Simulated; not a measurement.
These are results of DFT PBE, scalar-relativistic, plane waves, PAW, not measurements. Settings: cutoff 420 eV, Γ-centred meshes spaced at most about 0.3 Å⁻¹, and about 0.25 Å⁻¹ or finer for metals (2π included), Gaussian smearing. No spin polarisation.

These are static total energies at zero pressure.

Two forms of AlIn₂Sb₂As were relaxed alike.

A.

```yaml
crystal:
  lattice:
    - [5.27154, 0.00000, 0.00000]
    - [-2.63577, 4.56529, 0.00000]
    - [0.00000, 0.00000, 10.58328]
  atoms:
    - { symbol: Al, position: [0.00000, 0.00000, 0.50000] }
    - { symbol: In, position: [0.00000, 0.00000, 0.75999] }
    - { symbol: In, position: [0.00000, 0.00000, 0.24001] }
    - { symbol: Sb, position: [0.33333, 0.66667, 0.50000] }
    - { symbol: Sb, position: [0.66667, 0.33333, 0.50000] }
    - { symbol: As, position: [0.00000, 0.00000, 0.00000] }
```

B.

```yaml
crystal:
  lattice:
    - [5.26347, 0.00000, 0.00000]
    - [-2.63174, 4.55830, 0.00000]
    - [0.00000, 0.00000, 10.36478]
  atoms:
    - { symbol: Al, position: [0.00000, 0.00000, 0.00000] }
    - { symbol: In, position: [0.33333, 0.66667, 0.00000] }
    - { symbol: In, position: [0.66667, 0.33333, 0.00000] }
    - { symbol: Sb, position: [0.00000, 0.00000, 0.74417] }
    - { symbol: Sb, position: [0.00000, 0.00000, 0.25583] }
    - { symbol: As, position: [0.00000, 0.00000, 0.50000] }
```

Task: Which arrangement of the elements on these sites is preferred, and by what margin?

Result: They are level within the accuracy (under 1 meV/atom apart). The two share one framework of sites and differ in which element sits where. A has space group P6/mmm (No. 191), 42.4 Å³/atom and no gap on its mesh; B has space group P6/mmm (No. 191), 41.4 Å³/atom and no gap. Counting As or Sb atoms around Al and In (for each partner element, those within 1.25 times its shortest distance or 1.15 times the sum of covalent radii, where it is the nearest in units of that sum or under 1.3; the shortest distance is added where it is long for a bond), A has Al 6, In 1 and B has Al 2, In 6 from 4.0 Å. A holds Sb–Sb nets (shortest 3.04 Å); in B the shortest Sb–Sb distance is 5.06 Å. Even the lower one lies +0.60 eV/atom against the reference forms of the elements (uncorrected), so neither is stable at this level. In A, around Al lie 2 In at 2.75 Å and 6 Sb at 3.04 Å; around In lie 1 As at 2.54 Å and 1 Al at 2.75 Å; Sb is surrounded by 3 Al at 3.04 Å and 3 Sb at 3.04 Å; As has 2 In at 2.54 Å. In B, Al has 2 Sb at 2.65 Å and 6 In at 3.04 Å; In is surrounded by 3 In at 3.04 Å and 3 Al at 3.04 Å; Sb has 1 As at 2.53 Å and 1 Al at 2.65 Å; around As lie 2 Sb at 2.53 Å. Both come from invented guesses. The lowest form computed isn't among them: it has space group P6/mmm (No. 191), 25.2 Å³/atom and lies 0.50 eV/atom below the best shown.

The k mesh leaves some 4 meV/atom of noise in the energy of each metallic cell. These runs have no spin–orbit coupling, which can matter for Sb.
